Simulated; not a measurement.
# Zr started on a Ca site and Ca started on a Ti site in perovskite CaTiO3, 40 atoms, charge 0, part 2 of 3

unnamed code, PAW. Earlier steps stand in the parts before.

### 3 HSE06 on the final geometry

The input, in.yaml:

```yaml
crystal:
  lattice:
    - [7.682614, 0.000000, 0.000000]
    - [0.000000, 7.682614, 0.000000]
    - [0.000000, 0.000000, 7.682614]
  atoms:
    - { symbol: Ca, position: [0.995209, 0.935810, 0.999479] }
    - { symbol: Ca, position: [0.003353, 0.985695, 0.464743] }
    - { symbol: Ca, position: [0.981762, 0.513696, 0.997988] }
    - { symbol: Ca, position: [0.009767, 0.476974, 0.496554] }
    - { symbol: Ca, position: [0.503710, 0.019218, 0.987566] }
    - { symbol: Ca, position: [0.486284, 0.985323, 0.496021] }
    - { symbol: Ca, position: [0.501846, 0.524023, 0.965412] }
    - { symbol: Ca, position: [0.244432, 0.255251, 0.231927] }
    - { symbol: Zr, position: [0.494738, 0.419088, 0.502976] }
    - { symbol: Ti, position: [0.235925, 0.234381, 0.761475] }
    - { symbol: Ti, position: [0.250978, 0.746196, 0.243358] }
    - { symbol: Ti, position: [0.246955, 0.745064, 0.736975] }
    - { symbol: Ti, position: [0.757183, 0.247064, 0.235751] }
    - { symbol: Ti, position: [0.762792, 0.235768, 0.746083] }
    - { symbol: Ti, position: [0.737151, 0.742069, 0.252688] }
    - { symbol: Ti, position: [0.740018, 0.750320, 0.732931] }
    - { symbol: O, position: [0.335129, 0.287313, 0.972162] }
    - { symbol: O, position: [0.220830, 0.223992, 0.519403] }
    - { symbol: O, position: [0.231705, 0.687590, 0.004771] }
    - { symbol: O, position: [0.248310, 0.809723, 0.508848] }
    - { symbol: O, position: [0.706390, 0.296529, 0.000717] }
    - { symbol: O, position: [0.811765, 0.228399, 0.510450] }
    - { symbol: O, position: [0.758609, 0.708232, 0.004804] }
    - { symbol: O, position: [0.739099, 0.817975, 0.502781] }
    - { symbol: O, position: [0.975538, 0.337796, 0.229225] }
    - { symbol: O, position: [0.003531, 0.306591, 0.792174] }
    - { symbol: O, position: [0.990697, 0.706795, 0.272105] }
    - { symbol: O, position: [0.995997, 0.712588, 0.739841] }
    - { symbol: O, position: [0.521408, 0.219518, 0.322713] }
    - { symbol: O, position: [0.513479, 0.213602, 0.693029] }
    - { symbol: O, position: [0.498253, 0.810920, 0.224245] }
    - { symbol: O, position: [0.499208, 0.798074, 0.774801] }
    - { symbol: O, position: [0.192366, 0.978808, 0.214343] }
    - { symbol: O, position: [0.217795, 0.997833, 0.806843] }
    - { symbol: O, position: [0.313399, 0.523432, 0.336805] }
    - { symbol: O, position: [0.310071, 0.509528, 0.696697] }
    - { symbol: O, position: [0.795422, 0.010137, 0.211250] }
    - { symbol: O, position: [0.782617, 0.004692, 0.801467] }
    - { symbol: O, position: [0.682695, 0.515688, 0.321343] }
    - { symbol: O, position: [0.692310, 0.509666, 0.695385] }
  symmetry: { detect: false }
kpoints:
  mp_grid: { grid: [1, 1, 1], shift: [0.25, 0.25, 0.25] }
hamiltonian:
  xc: hse06
scf:
  occupations: { method: fermi_dirac, width: 0.01 }
output:
  forces: true
  eigenvalues: true
  populations: true
  eigenstates: { kpoints: [[0.25, 0.25, 0.25]], e_range: [-6.0, 6.0], localisation: true }
```

Launch:

```sh
dft run in.yaml --threads 8 --pin off --max-ram 13300MiB --runs-dir r --events-out ev --progress --plain
```

The log of the run:

```text
Pseudopotentials: kind: paw
Functional definition: HSE06
  parameter a = 0.25
  parameter omega = 0.11/bohr
  exchange = pbe_x - a*pbe_x_sr(omega) + a*exact_x_sr(omega)
  correlation = pbe_c
Crystal: 40 atoms, lattice volume = 453.448 Å³
Basis set: ecut = 420 eV, 8829 PW (Γ), exchange–correlation on 108×108×108 points (8 copies of the dense FFT grid, shifted against one another)
Bands: 200, of which v1, the nominal top of the filled ones, is band 160 counted from 1 (159 counted from 0)
Symmetry: 1 space group operations
k-points: 1
Non-local potential: Ca, projectors of the file, l = 0: 3, l = 1: 2, l = 2: 2
Non-local potential: Zr, projectors of the file, l = 0: 3, l = 1: 2, l = 2: 2, l = 3: 2
Non-local potential: Ti, projectors of the file, l = 0: 3, l = 1: 2, l = 2: 3, l = 3: 1
Non-local potential: O, projectors of the file, l = 0: 2, l = 1: 2, l = 2: 1
PAW form: soft (Blöchl's): semilocal exchange-correlation on the pseudo side does not see the compensation charge
PAW frozen core: Ca, regenerated for the run's functional, and the local potential with it (the file was generated under x = pbe(κ = 0.804, μ = 0.2195149727645171), c = pbe(β = 0.06672455060314922))
PAW frozen core: Zr, regenerated for the run's functional, and the local potential with it (the file was generated under x = pbe(κ = 0.804, μ = 0.2195149727645171), c = pbe(β = 0.06672455060314922))
PAW frozen core: Ti, regenerated for the run's functional, and the local potential with it (the file was generated under x = pbe(κ = 0.804, μ = 0.2195149727645171), c = pbe(β = 0.06672455060314922))
PAW frozen core: O, regenerated for the run's functional, and the local potential with it (the file was generated under x = pbe(κ = 0.804, μ = 0.2195149727645171), c = pbe(β = 0.06672455060314922))
PAW one-centre angular grid: Ca, 110 points (default); XC on 64 Gauss nodes
PAW one-centre angular grid: Zr, 590 points (default); XC on 64 Gauss nodes
PAW one-centre angular grid: Ti, 590 points (default); XC on 64 Gauss nodes
PAW one-centre angular grid: O, 110 points (default); XC on 96 Gauss nodes
Initial density: superposition of atomic densities (neutral atoms: chi_scale 0, normalization atom), corrected by the library's trained network
Initial wavefunctions: pseudopotential atomic-orbital guess
Functional: x = pbe(κ = 0.804, μ = 0.2195149727645171), c = pbe(β = 0.06672455060314922), warm-up for x = pbe(κ = 0.804, μ = 0.2195149727645171) + 0.25 (exact − pbe) at short range (hse, ω = 0.20786987370883472 Å⁻¹), c = pbe(β = 0.06672455060314922); HSE06 as pw.x's `hse` composes it (authors' and Libxc's form: `xc: wpbeh`)
SCF iter   1: F=—  HF=-49899.622177 eV  |F-HF|=—  |Δ(HF+E_count)|=         —  Δρ=2.82e-3  dr2=2.95e-2  ethr=1.77e-3  ⟨swp⟩=20.0  Hψ=1002  notcnv=0
preconditioner: auto → none  [insulator: Δε(μ)=3.001 eV  Ē_g=13.626 eV  σ=0.010 eV  W_gap=1.00  n_scr=122 (ndim 8)  ℏωp=27.4 eV  f_vac=0.008  D(μ)=0.00/eV (n_scr^D=0)]
SCF iter   2: F=—  HF=-49899.628962 eV  |F-HF|=—  |Δ(HF+E_count)|=   6.78e-3  Δρ=1.23e-3  dr2=3.66e-3  ethr=9.22e-6  ⟨swp⟩=12.0  Hψ=708  notcnv=0
SCF iter   3: F=-49899.630707 eV  HF=-49899.630715 eV  |F-HF|=7.53e-6  |Δ(HF+E_count)|=   1.75e-3  Δρ=3.68e-4  dr2=4.03e-4  ethr=1.14e-6  ⟨swp⟩=9.0  Hψ=526  notcnv=0  defer=2
SCF 1 stopped early in 3 iterations: F = -49899.630707 eV  dr2 = 4.03e-4
Initial density: handed on by an earlier stage of this run
Initial wavefunctions: those handed on with the density
Functional: x = pbe(κ = 0.804, μ = 0.2195149727645171) + 0.25 (exact − pbe) at short range (hse, ω = 0.20786987370883472 Å⁻¹), c = pbe(β = 0.06672455060314922); HSE06 as pw.x's `hse` composes it (authors' and Libxc's form: `xc: wpbeh`)
Exchange kernel: α = 0.2500, screened, ω = 0.2079 Å⁻¹, Wigner–Seitz truncation, v(0) = 752.4712 eV·Å³, q-mesh 1×1×1, nearest image of the exchange supercell L = 7.68 Å, pair-density grid 40×40×40, without the augmentation charges, whose exchange is taken in its separable form (sized by the pseudopotential files, 54×54×54 at the most)
Frozen-core exchange: fock
SCF iter   1: F=—  HF=-49902.868720 eV  |F-HF|=—  |Δ(HF+E_count)|=         —  Δρ=2.63e-2  dr2=4.74e0  ethr=1.26e-6  ⟨swp⟩=11.0  Hψ=1127  notcnv=0
preconditioner: auto → none  [insulator: Δε(μ)=5.397 eV  Ē_g=16.551 eV  σ=0.010 eV  W_gap=1.00  n_scr=122 (ndim 8)  ℏωp=27.4 eV  f_vac=0.008  D(μ)=0.00/eV (n_scr^D=0)]
SCF iter   2: F=—  HF=-49902.526366 eV  |F-HF|=—  |Δ(HF+E_count)|=   3.42e-1  Δρ=2.88e-2  dr2=4.35e0  ethr=1.26e-6  ⟨swp⟩=10.0  Hψ=1174  notcnv=0
SCF iter   3: F=—  HF=-49901.665764 eV  |F-HF|=—  |Δ(HF+E_count)|=   8.61e-1  Δρ=4.37e-3  dr2=1.05e-1  ethr=1.26e-6  ⟨swp⟩=9.0  Hψ=982  notcnv=0
SCF iter   4: F=—  HF=-49901.884331 eV  |F-HF|=—  |Δ(HF+E_count)|=   2.19e-1  Δρ=3.12e-3  dr2=5.89e-2  ethr=1.26e-6  ⟨swp⟩=5.0  Hψ=839  notcnv=0
SCF iter   5: F=—  HF=-49901.870155 eV  |F-HF|=—  |Δ(HF+E_count)|=   1.42e-2  Δρ=1.14e-3  dr2=6.09e-3  ethr=1.26e-6  ⟨swp⟩=5.0  Hψ=712  notcnv=0
SCF iter   6: F=—  HF=-49901.872351 eV  |F-HF|=—  |Δ(HF+E_count)|=   2.20e-3  Δρ=6.92e-4  dr2=1.41e-3  ethr=1.26e-6  ⟨swp⟩=6.0  Hψ=585  notcnv=0
SCF iter   7: F=—  HF=-49901.872006 eV  |F-HF|=—  |Δ(HF+E_count)|=   3.44e-4  Δρ=2.54e-4  dr2=2.35e-4  ethr=4.26e-7  ⟨swp⟩=4.0  Hψ=433  notcnv=0
SCF iter   8: F=-49901.871943 eV  HF=-49901.871972 eV  |F-HF|=2.92e-5  |Δ(HF+E_count)|=   3.39e-5  Δρ=7.80e-5  dr2=7.94e-5  ethr=5.88e-8  ⟨swp⟩=3.0  Hψ=435  notcnv=0
SCF 2 stopped early in 8 iterations: F = -49901.871943 eV  dr2 = 7.94e-5
  Residual-converged pass: ⟨swp⟩=4.0  Hψ=592  notcnv=0  max |occ|·‖R‖ = 5.4e-6 eV (tolerance 6.7e-6 eV)  dr2=7.96e-5  dr2_onsite=2.31e-6  max |Δocc| = 0.0e0
hybrid outer 1: dexx = +2.565e-1 eV, tail = 4.69e-4 eV
SCF iter   1: F=—  HF=-49901.867561 eV  |F-HF|=—  |Δ(HF+E_count)|=         —  Δρ=2.06e-4  dr2=2.26e-4  ethr=7.33e-7  ⟨swp⟩=9.0  Hψ=516  notcnv=0
preconditioner: auto → none  [insulator: Δε(μ)=4.599 eV  Ē_g=16.012 eV  σ=0.010 eV  W_gap=1.00  n_scr=122 (ndim 8)  ℏωp=27.4 eV  f_vac=0.010  D(μ)=0.00/eV (n_scr^D=0)]
iter 2 solved again at ethr=5.23e-9 eV; its pass at ethr=6.76e-8 eV (dr2=1.67e-5 eV) is discarded
SCF iter   2: F=—  HF=-49901.867516 eV  |F-HF|=—  |Δ(HF+E_count)|=   4.52e-5  Δρ=6.09e-5  dr2=1.87e-5  ethr=5.23e-9  ⟨swp⟩=2.0  Hψ=792  notcnv=0
SCF iter   3: F=—  HF=-49901.867521 eV  |F-HF|=—  |Δ(HF+E_count)|=   4.34e-6  Δρ=3.09e-5  dr2=2.97e-6  ethr=5.23e-9  ⟨swp⟩=7.0  Hψ=481  notcnv=0
SCF iter   4: F=—  HF=-49901.867520 eV  |F-HF|=—  |Δ(HF+E_count)|=   3.58e-7  Δρ=1.59e-5  dr2=8.14e-7  ethr=6.75e-10  ⟨swp⟩=3.0  Hψ=475  notcnv=0
SCF iter   5: F=—  HF=-49901.867521 eV  |F-HF|=—  |Δ(HF+E_count)|=   9.44e-7  Δρ=1.33e-5  dr2=9.34e-7  ethr=1.95e-10  ⟨swp⟩=8.0  Hψ=576  notcnv=0
SCF iter   6: F=—  HF=-49901.867521 eV  |F-HF|=—  |Δ(HF+E_count)|=   1.77e-7  Δρ=3.56e-6  dr2=8.12e-8  ethr=1.95e-10  ⟨swp⟩=4.0  Hψ=438  notcnv=0
SCF iter   7: F=-49901.867521 eV  HF=-49901.867521 eV  |F-HF|=2.43e-9  |Δ(HF+E_count)|=   1.65e-8  Δρ=1.25e-6  dr2=6.93e-9  ethr=2.44e-11  ⟨swp⟩=3.0  Hψ=444  notcnv=0
SCF 3 converged in 7 iterations: F = -49901.867521 eV  dr2 = 6.93e-9
  Residual-converged pass: ⟨swp⟩=3.0  Hψ=379  notcnv=0  max |occ|·‖R‖ = 1.7e-6 eV (tolerance 2.0e-6 eV)  dr2=6.94e-9  dr2_onsite=7.19e-10  max |Δocc| = 0.0e0
[... from here the SCF cycle lines were not kept, up to the last twenty ...]
hybrid outer 2: dexx = +1.005e-5 eV, tail = 6.14e-8 eV, Δε = 9.01e-3 eV (about 1.32e-4 eV left of the loop's levels), ΔF = 2.57e-2 eV/Å (tail 1.96e-3)
SCF iter   1: F=—  HF=-49901.867521 eV  |F-HF|=—  |Δ(HF+E_count)|=         —  Δρ=2.32e-6  dr2=2.02e-8  ethr=9.59e-11  ⟨swp⟩=11.0  Hψ=616  notcnv=0
preconditioner: auto → none  [insulator: Δε(μ)=4.597 eV  Ē_g=16.011 eV  σ=0.010 eV  W_gap=1.00  n_scr=122 (ndim 8)  ℏωp=27.4 eV  f_vac=0.010  D(μ)=0.00/eV (n_scr^D=0)]
SCF iter   2: F=-49901.867521 eV  HF=-49901.867521 eV  |F-HF|=1.74e-9  |Δ(HF+E_count)|=   4.50e-9  Δρ=8.05e-7  dr2=2.32e-9  ethr=6.07e-12  ⟨swp⟩=3.0  Hψ=436  notcnv=0
SCF 4 converged in 2 iterations: F = -49901.867521 eV  dr2 = 2.32e-9
  Residual-converged pass: ⟨swp⟩=3.0  Hψ=366  notcnv=0  max |occ|·‖R‖ = 1.0e-6 eV (tolerance 1.2e-6 eV)  dr2=2.42e-9  dr2_onsite=4.23e-10  max |Δocc| = 0.0e0
hybrid outer 3: dexx = +3.003e-9 eV, tail = 5.48e-9 eV, Δε = 6.97e-5 eV (about 2.51e-5 eV left of the loop's levels), ΔF = 2.09e-4 eV/Å (tail 3.04e-4)
NSCF: frozen V_eff on 1 k-points
hybrid SCF converged: 3 outer / 17 inner (+3 warm-up), last move |dexx| = 3.00e-9 eV, tail = 5.48e-9 eV
Stability not checked: this state was not tested for a lower state beside it, because the functional holds exact exchange (a hybrid, or Hartree-Fock), whose exchange loop this test does not read (fock_operator; see scf.lower_state_search)
Free energy (F): -49901.867521 eV
Harris-Foulkes:  -49901.867521 eV  (|F-HF|=1.74e-9)
Internal energy: -49901.867521 eV  (E = F + TS)
E sigma→0 (E₀):  -49901.867521 eV
Fermi energy:    10.274430 eV
--- Per-component energies (eV) ---
  E_band       = -2752.408942
  E_kinetic    = 8746.931669
  E_local      = -19022.443985  (includes V_loc(G=0)·N_el)
  E_nonlocal   = 1701.483236
  E_hartree    = 6914.311124
  E_xc         = -3009.250677
  E_vxc        = -3758.833154  (∫ρ·V_xc dr)
  E_exx        = -1009.831787  (= α·E_x^exact, valence–valence)
  E_paw        = -20663.275491  (= ΣΔE_a)
  E_vpaw       = -2228.563928  (= ΣTr[D̂ρ^β])
  E_aug_tail   = 0.059071  (compensation charges beyond the density's cutoff)
  E_ewald      = -23556.395374
  E_core_change = -3.455306  (= ΣΔE_core)
  E_smearing   = -0.000000  (= −TS)
  E_closure    = -0.000001  (closes the sum)
  Σ components = -49901.867521   (vs F -49901.867521, Δ=-7.28e-12)
--- Forces (eV/Å), atoms counted from 1 ---
  atom   1  Ca     0.01941719     0.05030751     0.02193400
  atom   2  Ca     0.02071849     0.04645104     0.01535062
  atom   3  Ca     0.03020448    -0.04221498     0.01137948
  atom   4  Ca     0.02309263     0.01165619    -0.00927793
  atom   5  Ca    -0.02113493     0.00569688     0.05336532
  atom   6  Ca    -0.02530690     0.05444263    -0.02818122
  atom   7  Ca    -0.02169142    -0.03505349     0.05469830
  atom   8  Ca    -0.00486314    -0.03007246     0.01492719
  atom   9  Zr    -0.11189970     0.03074535    -0.09992823
  atom  10  Ti     0.08435513     0.01852236    -0.02391501
  atom  11  Ti     0.02797008     0.17073557     0.05308655
  atom  12  Ti     0.06411723     0.06185273    -0.16369590
  atom  13  Ti     0.15344575     0.01514450     0.02757268
  atom  14  Ti     0.05470202    -0.10732922    -0.07568796
  atom  15  Ti    -0.03904825    -0.04953196     0.05273304
  atom  16  Ti    -0.02796537     0.05264797    -0.09406399
  atom  17  O     -0.25154524    -0.10571059    -0.29643523
  atom  18  O      0.04165434     0.00528911     0.34751758
  atom  19  O      0.03217038     0.05891251     0.07872526
  atom  20  O     -0.00719681    -0.12139240     0.22547909
  atom  21  O      0.09910663    -0.09412716     0.04181217
  atom  22  O     -0.10905412     0.01276607     0.23772549
  atom  23  O     -0.05885117     0.03773134     0.06586149
  atom  24  O     -0.01617400    -0.14579338     0.13459268
  atom  25  O     -0.35172833    -0.22031169    -0.05577993
  atom  26  O     -0.00215122    -0.15041599    -0.03414219
  atom  27  O     -0.08692073     0.04722967    -0.05071212
  atom  28  O     -0.01893464     0.02572305    -0.03186877
  atom  29  O      0.20055498     0.12377016    -0.05772789
  atom  30  O      0.15122835     0.09801848    -0.01287452
  atom  31  O      0.05875334    -0.10090527     0.02840014
  atom  32  O      0.06773019    -0.11267273    -0.10122156
  atom  33  O      0.11888723    -0.35883160    -0.00521491
  atom  34  O     -0.00374230     0.05839636    -0.06957539
  atom  35  O      0.01516263     0.11122430    -0.08507475
  atom  36  O     -0.04361953     0.11448623     0.02510614
  atom  37  O     -0.07120728     0.12892810     0.02199946
  atom  38  O     -0.03492076     0.12421041    -0.13388905
  atom  39  O      0.02775181     0.12363413    -0.09570451
  atom  40  O      0.01693907     0.08581685     0.01264669
  max |Σ_I F_I| component: 5.77e-5 eV/Å
--- Band table (eV) ---
  k-point 0: bands = ["-52.4512", "-52.2961", "-52.2567", "-52.2185", "-51.9450", "-51.8027", "-51.6754", "-42.2336", "-32.7239", "-32.4665", "-32.3342", "-32.1944", "-32.0673", "-31.9798", "-31.9263", "-30.6470", "-27.1476", "-27.1074", "-27.0911", "-26.9648", "-26.9583", "-26.9522", "-26.9426", "-26.9165", "-26.9105", "-26.9033", "-26.8778", "-26.8672", "-26.6407", "-26.6109", "-26.5879", "-26.5304", "-26.5108", "-26.4778", "-26.4242", "-26.3888", "-26.3727", "-19.1465", "-19.1243", "-19.0419", "-12.5761", "-12.5071", "-12.4875", "-12.4301", "-12.3516", "-12.3213", "-12.2578", "-12.2380", "-12.1929", "-12.1450", "-12.0902", "-12.0193", "-11.9883", "-11.9699", "-11.9481", "-11.9063", "-11.8511", "-11.8205", "-11.7957", "-11.7439", "-11.7003", "-11.0498", "-10.9856", "-10.9120", "-10.3155", "-9.9673", "-9.8741", "-9.8005", "-9.7336", "-9.6957", "-9.6404", "-9.5768", "-9.5173", "-9.4821", "-9.4358", "-9.3627", "-9.2939", "-9.2477", "-9.2092", "-9.1386", "-9.0939", "-9.0073", "-8.9518", "-8.9245", "-8.8542", "-8.2180", "-8.1019", "-7.9147", "3.4774", "3.5134", "3.6014", "3.6427", "3.7381", "3.7830", "3.8744", "3.9102", "3.9503", "4.0384", "4.1600", "4.2222", "4.2493", "4.3211", "4.3276", "4.4122", "4.5653", "4.6115", "4.6491", "4.6935", "4.7765", "4.8808", "4.8879", "4.9378", "5.0157", "5.0532", "5.1008", "5.1614", "5.2181", "5.2997", "5.3717", "5.4211", "5.4840", "5.4999", "5.5778", "5.6122", "5.7448", "5.8011", "5.9506", "6.0871", "6.1737", "6.2315", "6.3115", "6.3480", "6.4359", "6.5152", "6.6351", "6.6695", "6.7479", "6.8145", "6.8464", "6.9095", "6.9860", "7.0528", "7.0825", "7.1234", "7.1600", "7.1879", "7.2283", "7.3163", "7.3530", "7.3894", "7.4312", "7.4807", "7.5611", "7.6152", "7.6802", "7.7166", "7.8030", "7.8456", "7.9045", "7.9758", "12.5730", "12.6935", "12.8538", "13.1366", "13.2640", "13.2945", "13.3687", "13.4347", "13.5064", "13.6009", "13.6606", "13.7316", "13.8934", "13.9585", "13.9869", "14.0473", "14.1724", "14.1909", "14.2311", "14.3022", "14.3933", "14.6720", "15.1452", "15.2160", "15.3199", "15.3892", "15.4849", "15.6512", "15.7429", "15.8201", "16.0651", "16.1462", "16.4498", "16.6047", "16.7176", "16.7702", "16.8644", "16.9377", "17.0138", "17.0666"]
--- Löwdin populations: 40 sites ---
  site symbol       q [e]
     0     Ca      8.2821
     1     Ca      8.2834
     2     Ca      8.2853
     3     Ca      8.2840
     4     Ca      8.2823
     5     Ca      8.2820
     6     Ca      8.2849
     7     Ca      8.2894
     8     Zr     10.4771
     9     Ti     10.6161
    10     Ti     10.5909
    11     Ti     10.5865
    12     Ti     10.6027
    13     Ti     10.5872
    14     Ti     10.5742
    15     Ti     10.5795
    16      O      7.0675
    17      O      7.0173
    18      O      6.9782
    19      O      6.9030
    20      O      6.9384
    21      O      6.9072
    22      O      7.0039
    23      O      6.8841
    24      O      7.0407
    25      O      6.9136
    26      O      6.9803
    27      O      6.9470
    28      O      6.9366
    29      O      6.8882
    30      O      6.9230
    31      O      6.9386
    32      O      7.0687
    33      O      6.9120
    34      O      6.8840
    35      O      6.8439
    36      O      6.9364
    37      O      6.8903
    38      O      6.7873
    39      O      6.8617
  spilling = 0.008314 (of n_electrons = 320.000000)
```

Wall time 1.8 min (8 threads of AMD EPYC 7R43, shared host); peak memory 2.2 GiB.

At the single k point (¼, ¼, ¼) the filled levels end at 7.976 eV and the empty ones begin at 12.573 eV, a spacing of 4.60 eV.

The states next to the gap (eigenstates.tsv), from the top filled level:

```csv
level (eV),spin,filling,atoms sharing it,main element,its share,largest atom
-0.26,both,2.00,21.1,O,0.94,–
-0.17,both,2.00,16.1,O,0.94,O27 (0.12)
-0.13,both,2.00,14.6,O,0.93,O33 (0.17)
-0.07,both,2.00,14.7,O,0.94,O27 (0.12)
0.00,both,2.00,13.2,O,0.94,O17 (0.15)
4.60,both,0.00,6.9,Ti,0.76,Ti16 (0.23)
4.72,both,0.00,6.0,Ti,0.76,Ti16 (0.32)
4.88,both,0.00,6.1,Ti,0.74,Ti16 (0.29)
```

On these atoms HSE06 leaves forces up to 0.42 eV/Å (on O25), as they were relaxed at another level of theory (and may have been on other k points).

[end of part 2 of 3]
